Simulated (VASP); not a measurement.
A run of VASP 6.6.1:

Contents of INCAR:

```
PREC = Accurate ; ENCUT = 520
EDIFF = 1E-6 ; ISMEAR = 0
SIGMA = 0.02 ; LREAL = False
LASPH = True ; NELM = 100
ALGO = Fast ; ISIF = 2
LWAVE = False ; LCHARG = False
LDIPOL = True ; IDIPOL = 3
DIPOL = 0.5 0.5 0.500 ; GGA = PE
IVDW = 12 ; NBANDS = 11
```

The input KPOINTS:

```
regular mesh
0
Gamma
  9 9 1
```

The input POSCAR:

```
MgTe
1.0
    4.7347870068      0.0000000000      0.0000000000
   -2.3673935034      4.1004458294      0.0000000000
    0.0000000000      0.0000000000     28.0000000000
Mg Te
1 1
Direct
    0.3333333333      0.6666666667      0.5099642857
    0.6666666667      0.3333333333      0.4900357143
```

Potentials or basis: VASP PAW PBE potentials, release 64 (Mg, Te).

Run with:

```console
$ cat potpaw_PBE.64/Mg/POTCAR potpaw_PBE.64/Te/POTCAR > POTCAR
$ mpirun -np 1 vasp_std > vasp.out
```

Hardware: 1 thread of Intel(R) Xeon(R) Platinum 8375C CPU @ 2.90GHz (Ice Lake), with other jobs on the host.

Task: Estimate the wall time of this run.

Result: It took 2.1 min on 1 thread of Intel(R) Xeon(R) Platinum 8375C CPU @ 2.90GHz (Ice Lake), on a shared host, peak memory 0.61 GiB. Counts: scf iterations 23, k points 12.
